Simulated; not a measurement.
An input for a plane-wave PAW code:

```yaml
crystal:
  lattice:
    - [0.0, 2.776873296, 2.776873296]
    - [2.776873296, 0.0, 2.776873296]
    - [2.776873296, 2.776873296, 0.0]
  atoms:
    - { symbol: Ru, position: [0.0, 0.0, 0.0] }
    - { symbol: As, position: [0.25, 0.25, 0.25] }
basis:
  ecutwfc: 500
  ecutrho_ratio: 4
kpoints:
  mp_grid: { grid: [10, 10, 10] }
hamiltonian:
  xc: r2scan
scf:
  occupations: { method: gaussian, width: 0.05 }
output:
  forces: true
  stress: true
  eigenvalues: true
```

Launched as:
```sh
dft run input.yaml --threads 2 --pin off --max-ram 2662MiB --backend cpu --events-out ev --progress --plain --runs-dir out
```

The start was a prototype's sites filled with these elements, not a measured cell.

The output:

```
Pseudopotentials: kind: paw
Pseudopotential: Ru, paw, valence charge 16, recommended cutoff 500 eV (meta_gga), Ru.paw
Pseudopotential: As, paw, valence charge 15, recommended cutoff 500 eV (meta_gga), As.paw
Crystal: 2 atoms, lattice volume = 42.825 Å³
Basis set: ecut = 500 eV, 1067 PW (Γ), exchange–correlation on 120×120×120 points (64 copies of the dense FFT grid, shifted against one another)
Bands: 20, of which v1, the nominal top of the filled ones, is band 16 counted from 1 (15 counted from 0)
Symmetry: 24 space group operations
Space group: F-43m (ITA 216), of the structure as read, at distance tolerance 3.5e-5 Å
k-points: 47 of 1000 (time reversal used)
Initial density: superposition of atomic densities (neutral atoms: chi_scale 0, normalization atom), corrected by the library's trained network
Initial wavefunctions: pseudopotential atomic-orbital guess
Functional: x = r2scan, c = r2scan; τ floored in thin density (d = 2e-4 eV/Å³)
```

SCF trace (energy estimate counted from the last row):
| iteration | ΔE (eV) | density residual (eV) |
| --- | --- | --- |
| 1 | 0.009 | 1.05e-2 |
| 2 | -3.8e-03 | 9.80e-3 |
| 3 | -4.5e-04 | 4.02e-3 |
| 4 | 5.5e-05 | 9.78e-5 |
| 5 | 5.0e-06 | 6.13e-6 |
| 6 | 0.000 | 3.28e-7 |
| 7 | 0.000 | 6.15e-9 |

```
SCF 1 converged in 7 iterations: F = -10755.093490 eV  dr2 = 6.15e-9
SCF converged after 7 iterations
Free energy (F): -10755.093490 eV
E sigma→0 (E₀):  -10755.092929 eV
Entropy (-TS):   -0.001123 eV (-0.561 meV/atom)
Fermi energy:    11.307833 eV
--- Forces (eV/Å), atoms counted from 1 ---
  atom   1  Ru     0.00000000     0.00000000     0.00000000
  atom   2  As     0.00000000     0.00000000     0.00000000
--- Stress (GPa, compression-positive) ---
       -7.920331       0.000000       0.000000
        0.000000      -7.920331       0.000000
        0.000000       0.000000      -7.920331
  P = ⅓ Tr σ = -7.9203 GPa (-79.203 kbar)
```

In short (r²SCAN): pressure -7.9 GPa, gap on the mesh zero (metallic).

It ran for 4.5 s on 2 threads of Arm Neoverse V1, with other jobs on the host, peak memory 0.47 GiB.

Total energies depend on the potentials used, so only differences within one code and one set of settings carry meaning.

The cell is a metal with an odd number of electrons, and spin polarisation wasn't tried.
